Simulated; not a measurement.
Method: DFT PBE, scalar-relativistic, plane waves, PAW. All cells share a 420 eV cutoff and Γ-centred k meshes spaced about 0.3 Å⁻¹ or finer (0.25 for metals, 2π included). No spin polarisation.

These are static total energies at zero pressure.

Two relaxed structures of Cd₃SnS₄:

A.

```
Cd Sn S
1.0
     5.57615    0.00000    0.00000
     0.00000    5.57615    0.00000
     0.00000    0.00000    5.57615
Cd Sn S
3 1 4
Direct
  0.00000 0.00000 0.50000
  0.00000 0.50000 0.00000
  0.50000 0.00000 0.00000
  0.50000 0.50000 0.50000
  0.00000 0.00000 0.00000
  0.50000 0.50000 0.00000
  0.50000 0.00000 0.50000
  0.00000 0.50000 0.50000
```

B.

```
Cd Sn S
1.0
    -2.80174    2.80174    5.53810
     2.80174   -2.80174    5.53810
     2.80174    2.80174   -5.53810
Cd Sn S
3 1 4
Direct
  0.50000 0.50000 0.00000
  0.75000 0.25000 0.50000
  0.25000 0.75000 0.50000
  0.00000 0.00000 0.00000
  0.00000 0.50000 0.50000
  0.50000 0.00000 0.50000
  0.25832 0.25832 0.00000
  0.74168 0.74168 0.00000
```

Question: Which arrangement of the elements on these sites is preferred, and by what margin?

Answer: They are level within the accuracy (4 meV/atom apart, with B the lower in these runs). The two share one framework of sites and differ in which element sits where. A has Cd and Sn ordered on rock salt sites, space group Pm-3m (No. 221), 21.7 Å³/atom and no gap on its mesh; B has Cd and Sn ordered on rock salt sites, space group I4/mmm (No. 139), 21.7 Å³/atom and no gap. Counting S atoms around Cd and Sn (those within 1.25 times the shortest such distance or 1.15 times the sum of covalent radii), A and B both have Cd 6, Sn 6. In A, Cd is surrounded by 6 S at 2.79 Å; Sn is surrounded by 6 S at 2.79 Å; S on a site of symmetry m-3m has 6 Cd at 2.79 Å; 1 more site not described. In B, Cd on a site of symmetry 4/mmm is surrounded by 6 S at 2.68–2.80 Å; Sn has 6 S at 2.80–2.86 Å; around S on a site of symmetry mmm lie 4 Cd at 2.77–2.80 Å and 2 Sn at 2.80 Å; 2 more sites not described. Both come from trial cells of a structure search, whose lowest cell (I-42m, 28.0 Å³/atom) lies 29 meV/atom below the lower of the two.

For metals, differences of a few meV/atom aren't resolved. With atoms moved at random, B came back. A had no clear such test and can be a saddle point.

Run times: 3 of the runs behind this (PBE cell relaxation; inputs of 8 atoms) took 1.9 to 5.7 min of wall time each, on one thread of Intel Xeon at 2.5 GHz (Skylake/Cascade Lake). Launch command: `dft run input.yaml --threads 1 --pin off --max-ram 2560MiB --backend cpu --events-out ev --progress --plain --runs-dir out`. The hosts were shared, so the times are rough. The program was a development build.
